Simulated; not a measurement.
# InSb (rocksalt type): the cost of one run

Program: an electronic-structure code. Level of theory: DFT LDA, with the methods named in each step. These are calculated values, not measurements.

**1. The system as given**

Symmetry: Fm-3m, No. 225, cubic system. Conventional cell: a = 5.979 Å, b = 5.979 Å, c = 5.979 Å, α = 90.00°, β = 90.00°, γ = 90.00°. Around In (site symmetry m-3m) lie 6 Sb at 2.99 Å. Sb (site symmetry m-3m) is surrounded by 6 In at 2.99 Å.

Structure file:

```xyz
2
Lattice="0.0000 2.9894 2.9894 2.9894 0.0000 2.9894 2.9894 2.9894 0.0000" Properties=species:S:1:pos:R:3 pbc="T T T"
In    0.0000    0.0000    0.0000
Sb    2.9894    2.9894    2.9894
```

Whether this phase is the stable one at these pressures isn't tested.

Atoms are numbered in the order of the input: In1, Sb2.

**2. The reference volume, LAPW**

input.yaml

```yaml
crystal:
  lattice:
    - [0.0, 2.9893728416, 2.9893728416]
    - [2.9893728416, 0.0, 2.9893728416]
    - [2.9893728416, 2.9893728416, 0.0]
  atoms:
    - { symbol: In, position: [0.0, 0.0, 0.0] }
    - { symbol: Sb, position: [0.5, 0.5, 0.5] }
kpoints:
  mp_grid: { grid: [11, 11, 11] }
  band_path:
    path:
      - [0.0, 0.0, 0.0]
      - [0.5, 0.0, 0.5]
      - [0.625, 0.25, 0.625]
      - [0.375, 0.375, 0.75]
      - [0.0, 0.0, 0.0]
      - [0.5, 0.5, 0.5]
      - [0.5, 0.25, 0.75]
      - [0.5, 0.0, 0.5]
    npoints: 14
scf:
  occupations: { method: fermi_dirac, width: 0.08 }
hamiltonian:
  xc: lda
  pseudopotentials: { kind: all_electron, lapw: { basis_error: 0.001 } }
output:
  forces: true
  stress: true
  eigenvalues: true
  populations: true
  dos: { projected: true, de: 0.2, e_range: [-14, 8] }
```

Started as:

```console
$ dft run input.yaml --threads 1 --pin off --max-ram 2048MiB --backend cpu --events-out ev --progress --plain --runs-dir out
```

Q: Estimate wall time and peak memory on 1 thread of Intel Xeon 6975P-C (Granite Rapids), shared host.

About 14 s, with a peak of 0.41 GiB.
